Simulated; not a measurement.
CrN:

```xyz
4
Lattice="2.6065 2.6065 0.0000 -2.6065 2.6065 0.0000 0.0000 0.0000 2.6065" Properties=species:S:1:pos:R:3 pbc="T T T"
Cr    0.0000    0.0000    0.0000
Cr    0.0000    2.6065    0.0000
N     1.3032    1.3032    1.3032
N    -1.3032    1.3032    1.3032
```

The cell comes from a database or a generator and needn't be the stable form of this composition.

The cell isn't the ideal one: another cell of the same crystal, with 4 atoms.

Base run:

| Property | Result |
| --- | --- |
| Program | unnamed code |
| Functional | r2SCAN |
| Potentials or basis | built-in PAW |
| Cutoff | 500 eV |
| Density cutoff | 2000 eV |
| k mesh | 5 × 5 × 7 |
| Occupations | gaussian, width 0.05 eV |
| Spin | collinear spin, antiferromagnetic start |
| Starting moments | [3.0, -3.0, 0.0, 0.0] μB |
| Hubbard terms | Cr d U = 3 eV |

Its results: band gap on the k mesh none (metal or under the smearing width); pressure 9.4 GPa; net moment 0.00 μB per cell; site moments Cr +3.03, -3.03; N -0.00 μB.

Q: The run is repeated on the same cell with these changes: hubbard terms from Cr d U = 3 eV to Cr d U = 6 eV. What comes out?

A: Band gap on the k mesh none (metal or under the smearing width); pressure 25.3 GPa; net moment 0.00 μB per cell; site moments Cr +3.26, -3.26; N +0.00 μB.

Caveats: the magnetic or orbital state may not be the lowest; the PAW data sets come from PBE, with cores solved anew for the run's functional, which leaves a small shift of forces and pressure.

Not every run made on this cell is shown here.

Of two timed runs behind this (r2SCAN+U single point; inputs of 4 atoms), the shorter took 44 s of wall time and the longer 85 s, on 2 threads of Intel Xeon at 2.7 GHz. Launch command: `dft run input.yaml --threads 2 --pin off --max-ram 5632MiB --backend cpu --events-out ev --progress --plain --runs-dir out`. The hosts were shared, so the times are rough. The program was a development build.
